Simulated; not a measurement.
**Li started at a second open point in rocksalt LiF, 65 atoms, charge 0**

All numbers come from an electronic-structure code (PAW, plane waves, no spin–orbit coupling) at the single k point (¼, ¼, ¼) without its symmetry partners. The atoms were relaxed with PBEsol in a fixed cell; other functionals are single points on those atoms unless said otherwise. The valence top and gap of the host come from its small cell on a dense mesh, with the band extrema sought between the mesh points, lined up by the mean potential, PBEsol gap 9.05 eV, r²SCAN gap 10.20 eV.

Relaxed structure:

```
CELL_PARAMETERS angstrom
8.01519 0.00000 0.00000
0.00000 8.01519 0.00000
0.00000 0.00000 8.01519
ATOMIC_POSITIONS crystal
F 0.24953 0.99955 0.99956
F 0.24517 0.99354 0.50478
F 0.24506 0.50481 0.99355
F 0.24620 0.50325 0.50341
F 0.75096 0.99941 0.99940
F 0.75083 0.99922 0.50081
F 0.75087 0.50081 0.99923
F 0.75675 0.50500 0.50510
F 0.99899 0.25003 0.99964
F 0.99299 0.24567 0.50486
F 0.99881 0.75155 0.99938
F 0.99860 0.75144 0.50083
F 0.50420 0.24567 0.99365
F 0.50242 0.24637 0.50279
F 0.50022 0.75150 0.99921
F 0.50447 0.75748 0.50513
F 0.99896 0.99962 0.25011
F 0.99879 0.99936 0.75159
F 0.99286 0.50480 0.24575
F 0.99862 0.50083 0.75148
F 0.50418 0.99335 0.24582
F 0.50025 0.99924 0.75145
F 0.50269 0.50337 0.24635
F 0.50447 0.50501 0.75758
F 0.24731 0.24693 0.24753
F 0.24527 0.24573 0.75765
F 0.24512 0.75779 0.24573
F 0.24946 0.75143 0.75143
F 0.75699 0.24574 0.24586
F 0.75075 0.25001 0.75142
F 0.75084 0.75138 0.25006
F 0.75067 0.75129 0.75133
Li 0.99931 0.99998 0.99996
Li 0.99393 0.99450 0.50148
Li 0.99386 0.50130 0.99443
Li 0.99841 0.50194 0.50199
Li 0.50078 0.99446 0.99451
Li 0.50129 0.99898 0.50197
Li 0.50134 0.50189 0.99911
Li 0.53171 0.53252 0.53272
Li 0.24847 0.24903 0.99958
Li 0.21837 0.21883 0.53239
Li 0.24882 0.75653 0.99448
Li 0.24815 0.75154 0.50189
Li 0.75585 0.24940 0.99456
Li 0.75087 0.24871 0.50179
Li 0.75039 0.75101 0.99966
Li 0.75569 0.75628 0.50136
Li 0.24838 0.99942 0.24906
Li 0.24879 0.99448 0.75655
Li 0.21795 0.53288 0.21865
Li 0.24810 0.50182 0.75160
Li 0.75591 0.99443 0.24944
Li 0.75040 0.99965 0.75098
Li 0.75086 0.50180 0.24871
Li 0.75573 0.50127 0.75639
Li 0.99894 0.24903 0.24912
Li 0.99391 0.24931 0.75645
Li 0.99377 0.75654 0.24945
Li 0.99905 0.75103 0.75103
Li 0.53170 0.21841 0.21898
Li 0.50116 0.24866 0.75151
Li 0.50129 0.75150 0.24871
Li 0.50076 0.75638 0.75646
Li 0.37490 0.37568 0.37512
```

Chemical potentials μ are those of reference phases of the elements at zero temperature by the same functional (the usual solids, diamond for C, grey Sn, and the molecules H2, N2, O2, F2, Cl2, Br2 and S8).

```tsv
functional	E(defect) − E(host) − Σ nμ + q·E_VBM (eV)	monopole (eV)	alignment (eV)	formation energy at E_F = VBM (eV)	moment (μB)	wall time, shared host
PBEsol	4.98	0.00	0.00	4.98	1.0	65 s on 8 threads of EPYC 7R13 (relaxation)
```

Q: Estimate the formation energy and moment that r²SCAN gives on these atoms.

A: 5.61 eV at E_F = VBM, moment 1.0 μB.

r²SCAN one-electron levels near the gap (the ten most localised at most), from the host's valence top:

| level (eV) | spin | filling | atoms sharing it | element of the atom with most weight |
| --- | --- | --- | --- | --- |
| 10.29 | up | 1.00 | 40.6 | spread |

All elements are taken at their own reference at once; growth conditions shift these energies, within the limits that competing phases set.

One k point and a cell of this size can leave errors of several tenths of an eV in such numbers.
